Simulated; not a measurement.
# Energy ranking of AlHCl4 structures

These are results of DFT PBE, scalar-relativistic, plane waves, PAW, not measurements. Settings: cutoff 420 eV, Γ-centred meshes spaced at most about 0.3 Å⁻¹, and about 0.25 Å⁻¹ or finer for metals (2π included), Gaussian smearing. No spin polarisation.

Formation energies are uncorrected and refer to the elements' standard structures at the same level (Cl₂, H₂ as molecules).

All energies are static (0 K, no zero-point motion). Larger cells and other orderings weren't all tried, so the list isn't exhaustive. No dispersion correction is applied, so the spacing and binding between layers, chains or molecules are poorly described (P4/mmm at 31.7 Å³/atom, P4/mmm at 29.5 Å³/atom, P-6m2 at 29.6 Å³/atom, P-6m2 at 22.2 Å³/atom), and this can change margins and order among such cells. Kohn–Sham gaps at this level usually fall short of measured ones. With hydrogen, zero-point motion can shift formation energies by some tens of meV/atom.

Invented guesses were relaxed alike, and ends that match in structure were merged. ΔE counts from the first row. Coordination counts Cl or H atoms around Al (for each partner element, those within 1.25 times its shortest distance or 1.15 times the sum of covalent radii, where it is the nearest in units of that sum or under 1.3; the shortest distance is added where it is long for a bond). The ends were matched against large subsets of the Crystallography Open Database and the Materials Project, so a missing match doesn't prove that a structure is unreported.

```tsv
#	reached from	type and space group	atoms	Å³/atom	coordination	ΔE (meV/atom)	gap on mesh (eV)	in databases
1	DyHoC4 type (P4/mmm)	P4/mmm (No. 123)	6	31.7	Al 2	0	1.25	no match
2	AlTlF4 type (P4/mmm)	P4/mmm (No. 123)	6	29.5	Al 6	277	0.00	no match
3	CaSnF4 type (P4/mmm)	P4/mmm (No. 123)	6	19.1	Al 8	453	0.00	no match
4	HoAlNi4 type (P-6m2)	P-6m2 (No. 187)	6	29.6	Al 3	1106	0.00	no match
5	PrAlCu4 type (P-6m2)	P-6m2 (No. 187)	6	22.2	Al 15 from 3.8 Å	1183	0.00	no match
6	ZrInNi4 type (F-43m)	F-43m (No. 216)	6	23.9	Al 12 from 3.4 Å	1421	0.00	no match
```

The lowest: Space group P4/mmm (No. 123), tetragonal, a = 5.199 Å, c = 7.027 Å. Al is surrounded by 2 Cl at 2.00 Å; H is surrounded by 2 Cl at 1.59 Å; Cl on its first site has 1 H at 1.59 Å; around Cl on its second site lies 1 Al at 2.00 Å. Its energy over the elements is −0.577 eV/atom. A negative formation energy is needed for stability but isn't enough: competing phases decide. An observed structure of this formula, if there is one, may be missing.

```
Al H Cl
1.0
     5.19934    0.00000    0.00000
     0.00000    5.19934    0.00000
     0.00000    0.00000    7.02694
Al H Cl
1 1 4
Direct
  0.50000 0.50000 0.50000
  0.00000 0.00000 0.00000
  0.00000 0.00000 0.77383
  0.50000 0.50000 0.21576
  0.50000 0.50000 0.78424
  0.00000 0.00000 0.22617
```

The second: Space group P4/mmm (No. 123), tetragonal, a = 4.757 Å, c = 7.816 Å. Al has 2 Cl at 2.21 Å and 4 Cl at 2.38 Å; around H lie 8 Cl at 3.77 Å (long contacts); Cl on a site of symmetry mmm has 2 Al at 2.38 Å; around Cl on a site of symmetry 4mm lie 1 Al at 2.21 Å, 5 Cl at 3.25–3.39 Å and 4 H at 3.77 Å. Counting Cl or H atoms around Al, the first has Al 2 and the second has Al 6. Cells relaxed within their symmetry can be saddle points. Some candidate types were left out of the draw beforehand, so a known form may be missing.
